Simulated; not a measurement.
Input

```yaml
crystal:
  lattice:
    - [0.0, 3.1443159116, 3.1443159116]
    - [3.1443159116, 0.0, 3.1443159116]
    - [3.1443159116, 3.1443159116, 0.0]
  atoms:
    - { symbol: Zr, position: [0.125, 0.125, 0.125] }
    - { symbol: Zr, position: [0.875, 0.875, 0.875] }
hamiltonian:
  xc: pbe
  pseudopotentials:
    kind: paw
    paw:
      Zr: "pseudopotentials/Zr.paw"
basis:
  ecutwfc: 420
  fft_grid_basis: typed
kpoints:
  mp_grid: { grid: [14, 14, 14], shift: [0, 0, 0] }
magnetization:
  spin_polarized: false
scf:
  occupations: { method: fermi_dirac, width: 0.1 }
```

Terminal output

```
Engine: dft, x86_64-unknown-linux-gnu
Pseudopotentials: kind: paw
Pseudopotential: Zr, paw, valence charge 12, recommended cutoff 420 eV (normal) 
Functional definition: PBE
  parameter kappa = 0.804
  parameter beta = 0.06672455060314922
  exchange = pbe_x(kappa = kappa, mu = beta*pi^2/3)
  correlation = pbe_c(beta = beta)
Crystal: 2 atoms, lattice volume = 62.174 Å³
Basis set: ecut = 420 eV, 1243 PW (Γ)
Bands: 16, of which v1, the nominal top of the filled ones, is band 12 counted from 1 (11 counted from 0)
Symmetry: 48 space group operations
Space group: Fd-3m (ITA 227), of the structure as read, at distance tolerance 4.0e-5 Å
k-points: 104 of 2744
Non-local potential: Zr, projectors of the file, l = 0: 3, l = 1: 2, l = 2: 2, l = 3: 2
PAW form: soft (Blöchl's): semilocal exchange-correlation on the pseudo side does not see the compensation charge
PAW one-centre angular grid: Zr, 590 points (default); XC on 64 Gauss nodes
Initial density: superposition of atomic densities (neutral atoms: chi_scale 0, normalization atom), corrected by the library's trained network
Initial wavefunctions: pseudopotential atomic-orbital guess
Functional: x = pbe(κ = 0.804, μ = 0.2195149727645171), c = pbe(β = 0.06672455060314922)
SCF iter   1: F=—  HF=-8362.946494 eV  |F-HF|=—  |Δ(HF+E_count)|=         —  Δρ=7.78e-3  dr2=3.15e-2  ethr=1.77e-3  ⟨swp⟩=4.5  Hψ=7054  notcnv=0
SCF iter   2: F=—  HF=-8362.945899 eV  |F-HF|=—  |Δ(HF+E_count)|=   5.94e-4  Δρ=4.33e-3  dr2=1.04e-2  ethr=1.31e-4  ⟨swp⟩=1.0  Hψ=2497  notcnv=0
SCF iter   3: F=—  HF=-8362.945736 eV  |F-HF|=—  |Δ(HF+E_count)|=   1.63e-4  Δρ=5.43e-4  dr2=2.42e-4  ethr=4.35e-5  ⟨swp⟩=2.0  Hψ=2090  notcnv=0
SCF iter   4: F=—  HF=-8362.945727 eV  |F-HF|=—  |Δ(HF+E_count)|=   8.97e-6  Δρ=1.51e-4  dr2=1.07e-5  ethr=1.01e-6  ⟨swp⟩=2.5  Hψ=3059  notcnv=0
SCF iter   5: F=—  HF=-8362.945733 eV  |F-HF|=—  |Δ(HF+E_count)|=   5.66e-6  Δρ=5.38e-5  dr2=2.63e-6  ethr=4.44e-8  ⟨swp⟩=2.0  Hψ=2875  notcnv=0
SCF iter   6: F=-8362.945734 eV  HF=-8362.945734 eV  |F-HF|=4.77e-8  |Δ(HF+E_count)|=   1.01e-6  Δρ=1.03e-5  dr2=4.91e-8  ethr=4.17e-10  ⟨swp⟩=1.1  Hψ=4155  notcnv=0
SCF 1 converged in 6 iterations: F = -8362.945734 eV  dr2 = 4.91e-8
SCF converged after 6 iterations
Free energy (F): -8362.945734 eV
Harris-Foulkes:  -8362.945734 eV  (|F-HF|=4.77e-8)
Internal energy: -8362.786336 eV  (E = F + TS)
E sigma→0 (E₀):  -8362.866035 eV
Entropy (-TS):   -0.159398 eV (-79.699 meV/atom)
Fermi energy:    9.310406 eV
--- Per-component energies (eV) ---
  E_band       = -300.687965
  E_kinetic    = 666.336798
  E_local      = -1787.198108  (includes V_loc(G=0)·N_el)
  E_nonlocal   = 167.722013
  E_hartree    = 596.887074
  E_xc         = -320.219222
  E_vxc        = -377.937562  (∫ρ·V_xc dr)
  E_paw        = -5910.127413  (= ΣΔE_a)
  E_vpaw       = -163.383685  (= ΣTr[D̂ρ^β])
  E_aug_tail   = 0.000051  (compensation charges beyond the density's cutoff)
  E_ewald      = -1776.187530
  E_smearing   = -0.159398  (= −TS)
  E_closure    = 0.000000  (closes the sum)
  Σ components = -8362.945734   (vs F -8362.945734, Δ=0.00e0)
```

The run behind this (2 atoms in its input) took 4.3 s of wall time on one thread (processor not recorded). The program was a development build.
